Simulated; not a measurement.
The calculation used DFT PBE, scalar-relativistic, plane waves, PAW. Settings: cutoff 420 eV, Γ-centred meshes spaced at most about 0.3 Å⁻¹, and about 0.25 Å⁻¹ or finer for metals (2π included), Gaussian smearing. No spin polarisation.

Temperature and zero-point effects are left out.

Task: Which of these relaxed structures of La4HfO is the lowest in energy?
A.

```xyz
6
Lattice="3.3170 0.0000 0.0000 0.0000 3.3170 0.0000 0.0000 0.0000 14.6940" Properties=species:S:1:pos:R:3 pbc="T T T"
La    1.6585    1.6585    2.4756
La    0.0000    0.0000    8.9055
La    0.0000    0.0000    5.7885
La    1.6585    1.6585   12.2184
Hf    0.0000    0.0000    0.0000
O     1.6585    1.6585    7.3470
```

B.

```xyz
6
Lattice="4.9339 0.0000 0.0000 0.0000 4.9339 0.0000 0.0000 0.0000 7.0583" Properties=species:S:1:pos:R:3 pbc="T T T"
La    2.4670    0.0000    5.0980
La    0.0000    2.4670    1.9603
La    2.4670    0.0000    1.9603
La    0.0000    2.4670    5.0980
Hf    0.0000    0.0000    0.0000
O     2.4670    2.4670    3.5291
```

C.

```xyz
6
Lattice="3.3268 0.0000 0.0000 0.0000 6.9132 0.0000 0.0000 0.0000 8.1756" Properties=species:S:1:pos:R:3 pbc="T T T"
La    1.6634    0.0000    6.4158
La    1.6634    3.4566    1.5707
La    1.6634    3.4566    6.6050
La    1.6634    0.0000    1.7598
Hf    0.0000    3.4566    4.0878
O     0.0000    0.0000    0.0000
```

Result: A. The next of these, C, lies 230 meV/atom higher. Forms: A P4/mmm; C Pmmm; B P4/mmm. Counting Hf or La atoms around O (for each partner element, those within 1.25 times its shortest distance or 1.15 times the sum of covalent radii, where it is the nearest in units of that sum or under 1.3): A has O 8; C has O 4; B has O 8. All come from invented guesses.

These runs have no spin–orbit coupling, which can matter for Hf. Cells relaxed within their symmetry can be saddle points. Some types were kept out of the candidates beforehand, so the set may lack a known form.
